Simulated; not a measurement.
Reaction (substitution at a C–Zn bond): `[CH3][Zn][F]` + `Oc1ccccc1` → `COc1ccccc1` + `[F][ZnH]`

Gas-phase electronic energies from the program, PBE0-D4/def2-TZVP geometries. CCSD(T)/CBS adds triple-zeta CCSD(T) − MP2 to the extrapolated MP2 energy (def2 sets, frozen cores). DFT in def2-TZVPP. B3LYP here is the variant with VWN-RPA as its local correlation; programs differ in this. Scalar relativity is left out up to krypton. One conformer a species, not always the lowest.

CCSD(T)/CBS gives +18.6 kcal/mol.

Task: Another level gave +18.6 kcal/mol. Which?
A. PBE/def2-TZVPP
B. HF/def2-TZVPP
C. BHLYP-D4/def2-TZVPP
D. B3LYP/def2-TZVPP

Result: A. PBE 18.6, B3LYP 17.6, BHLYP-D4 15.7, HF/def2-TZVPP 14.3 kcal/mol.

Largest T1 diagnostic among the species: 0.018.

Leaving LDA and LC-ωPBE aside and taking each functional with its dispersion term where it has one, the values, not all of them listed here, spread over 2.6 kcal/mol, from B97M-V to PBE-QIDH. LDA lies −1.8 kcal/mol from PBE without D4. At CCSD(T), def2-SVP lies −4.6 kcal/mol from the extrapolated value and def2-TZVPP −1.5 kcal/mol. The D4 term adds −1.4 kcal/mol with B3LYP and −0.8 kcal/mol with PBE0; it sums over pairs of atoms, weighted by their polarisabilities, and B3LYP, whose exchange is more repulsive, gets the larger term.

CCSD(T)/CBS has its own doubt, a few kJ/mol, so smaller differences from it don't rank the levels.

Wall times of runs on species here (3 to 16 atoms): PBE0-D4/def2-TZVPP single point (4 runs), 0.75 to 12 s each on 2 to 4 threads, plus one NVIDIA H100 GPU for 2 of the runs; PBE0-D4/def2-TZVP vibrational analysis (4 runs), 9.5 s to 4.5 min each on 2 to 4 threads, plus one NVIDIA H100 GPU for 2 of the runs. They ran on AMD EPYC 7R13 or Intel Xeon 6975P-C. The hosts and some GPUs were shared, so the times are rough. The program was a development build.
